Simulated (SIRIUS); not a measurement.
Input of a SIRIUS 7.12.0 run:

The input sirius.json:

```json
{
  "control": {
    "processing_unit": "cpu",
    "verbosity": 2,
    "num_bands_to_print": 20,
    "print_forces": true,
    "print_stress": true
  },
  "parameters": {
    "electronic_structure_method": "pseudopotential",
    "xc_functionals": ["XC_GGA_X_PBE", "XC_GGA_C_PBE"],
    "gk_cutoff": 9.6,
    "pw_cutoff": 19.2,
    "ngridk": [10, 10, 10],
    "shiftk": [0, 0, 0],
    "smearing": "fermi_dirac",
    "smearing_width": 0.0018374661,
    "num_bands": 20,
    "num_mag_dims": 0,
    "num_dft_iter": 100,
    "energy_tol": 1e-08,
    "density_tol": 1e-06,
    "hubbard_correction": true
  },
  "iterative_solver": {
    "type": "davidson",
    "min_tolerance": 1e-10
  },
  "mixer": {
    "type": "anderson",
    "beta": 0.7,
    "max_history": 8
  },
  "settings": {
    "tol_ne": 1e-10,
    "pseudo_grid_cutoff": 6.5
  },
  "unit_cell": {
    "lattice_vectors": [
      [0.0, 4.397870282488, 4.397870282488],
      [4.397870282488, 0.0, 4.397870282488],
      [4.397870282488, 4.397870282488, 0.0]
    ],
    "atom_coordinate_units": "lattice",
    "atom_types": ["Cu", "O"],
    "atom_files": {
      "Cu": "Cu.json",
      "O": "O.json"
    },
    "atoms": {
      "Cu": [
        [0.0, 0.0, 0.0]
      ],
      "O": [
        [0.25, 0.25, 0.25]
      ]
    }
  },
  "hubbard": {
    "simplified": true,
    "subspace_method": "full_orthogonalization",
    "local": [
      {
        "atom_type": "Cu",
        "n": 3,
        "l": 2,
        "U": 0.29399458,
        "J": 0.0,
        "total_initial_occupancy": 9
      }
    ]
  }
}
```

Potentials or basis: PseudoDojo 0.4.1 PBE standard (scalar relativistic).

The run is started by

```sh
$ upf_to_json Cu.upf
$ upf_to_json O.upf
$ # the labels of the atomic orbitals (3D, 4S, ...) are then added to the .json files where the converter dropped them
$ OMP_NUM_THREADS=1 sirius.scf --input=sirius.json --output=out.json --task=0
```

Q: Predict the pressure.

A: -4.5 GPa.

Q: Predict the band gap on the k mesh.

A: None (metal or under the smearing width).

Eigenvalues of the final occupation matrices:
| site | spin | trace | eigenvalues |
| --- | --- | --- | --- |
| site 1 | 1 | 4.82 | 0.95 0.95 0.95 0.99 0.99 |

Caveat: an odd number of electrons without spin polarisation forces a metal; a magnetic or distorted state may lie lower; the run has no spin polarisation; U without spin polarisation on a metal has little footing.

The PBE+U single point behind this (2 atoms in its input) took 65 s of wall time on one thread of AMD EPYC 7R32 (Zen 2). The host was shared with other jobs.
